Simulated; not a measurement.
## Structure relaxation of K2SO3

The calculation used DFT PBE, scalar-relativistic, plane waves, PAW. Cutoff 420 eV, Γ-centred k mesh, Gaussian smearing, collinear spin, first started from parallel moments.

K2SO3 was placed on the sites of a reported Ti2CuSb3 cell (P-4m2, No. 115), with S in place of Cu, K in place of Ti, O in place of Sb, at a guessed volume.

```xyz
6
Lattice="3.7378 0.0000 0.0000 0.0000 3.7378 0.0000 0.0000 0.0000 8.2346" Properties=species:S:1:pos:R:3 pbc="T T T"
K     0.0000    1.8689    6.0236
K     1.8689    0.0000    2.2110
S     0.0000    0.0000    0.0000
O     0.0000    1.8689    3.1580
O     1.8689    0.0000    5.0766
O     1.8689    1.8689    0.0000
```

Cell and atoms relax at zero pressure; the relaxation can't lower the symmetry of the start. After a coarse first stage the cell is made exact in the group found at 0.06 Å.

Energies over the elements count from the elements' standard structures at the same level (O₂ as a molecule), with no empirical corrections.

(1) What does it relax into?

(2) What are its volume, energy, gap and moment?

## Answers

(1) It keeps P-4m2 (No. 115), but not the shape of the type it started on. Conventional cell: a = 3.235 Å, c = 9.521 Å. K has 1 O at 2.54 Å, 4 O at 2.70 Å, 2 O at 3.21 Å, 2 S at 3.21 Å and 4 K at 3.24 Å; S has 4 O at 2.29 Å; around O on Wyckoff site g (2 atoms of the primitive cell) lie 1 K at 2.54 Å, 4 O at 2.54 Å, 4 K at 2.70 Å and 4 O at 3.24 Å; around O on Wyckoff site b (1 atom of the primitive cell) lie 4 S at 2.29 Å.

```xyz
6
Lattice="3.2354 0.0000 0.0000 0.0000 3.2354 0.0000 0.0000 0.0000 9.5212" Properties=species:S:1:pos:R:3 pbc="T T T"
K     0.0000    1.6177    6.7455
K     1.6177    0.0000    2.7757
S     0.0000    0.0000    0.0000
O     0.0000    1.6177    4.2032
O     1.6177    0.0000    5.3180
O     1.6177    1.6177    0.0000
```

(2) The volume per atom is 16.61 Å³, the density is 2.64 g/cm³ and the energy over the elements is -0.05 eV/atom. The gap on the 12×12×4 mesh is 0 eV (a metal), the net moment per atom is 0.44 μB and the largest site moment is 1.27 μB.

The final run used a 12×12×4 mesh on its 6-atom cell and 0.10 eV smearing. For metals, differences of a few meV/atom aren't resolved. A structure relaxed within its symmetry needn't be a true minimum. The steps took about 8 core-minutes in all.